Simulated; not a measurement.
Theory: DFT PBE, scalar-relativistic, plane waves, PAW. All cells share a 420 eV cutoff and Γ-centred k meshes spaced at most about 0.3 Å⁻¹ (about 0.25 or finer for metals, 2π included). No spin polarisation.

These are static total energies at zero pressure.

Task: Which of these relaxed structures of Zn₄S₃O is the lowest in energy?
A.

```
Zn S O
1.0
     3.73168    0.00000    0.00000
     0.00000    3.73168    0.00000
     0.00000    0.00000   10.26985
Zn S O
4 3 1
Cartesian
  1.8658 0.0000 6.0691
  0.0000 1.8658 8.8613
  1.8658 0.0000 1.4085
  0.0000 1.8658 4.2008
  0.0000 0.0000 7.4623
  1.8658 1.8658 0.0000
  0.0000 0.0000 2.8075
  1.8658 1.8658 5.1349
```

B.

```
Zn S O
1.0
     3.51932   -4.82775    0.00000
     3.51932    4.82775    0.00000
     0.00000    0.00000    3.55698
Zn S O
4 3 1
Direct
  0.22034 0.77966 0.00000
  0.25083 0.25083 0.50000
  0.74917 0.74917 0.50000
  0.77966 0.22034 0.00000
  0.00000 0.50000 0.50000
  0.50000 0.00000 0.50000
  0.50000 0.50000 0.00000
  0.00000 0.00000 0.00000
```

C.

```
Zn S O
1.0
    -2.45058    2.45058    5.03181
     2.45058   -2.45058    5.03181
     2.45058    2.45058   -5.03181
Zn S O
4 3 1
Direct
  0.50000 0.00000 0.50000
  0.00000 0.50000 0.50000
  0.20337 0.20337 0.00000
  0.79663 0.79663 0.00000
  0.25000 0.75000 0.50000
  0.75000 0.25000 0.50000
  0.50000 0.50000 0.00000
  0.00000 0.00000 0.00000
```

Result: A. The next of these, C, lies 285 meV/atom higher. Forms: A P-4m2; C I4/mmm; B Cmmm. All come from invented guesses. Shaken at random and relaxed again, A came back.

Cells without such a test can be saddle points. Some structure types and database cells were kept out of the candidates from the start, so a known form may be missing.
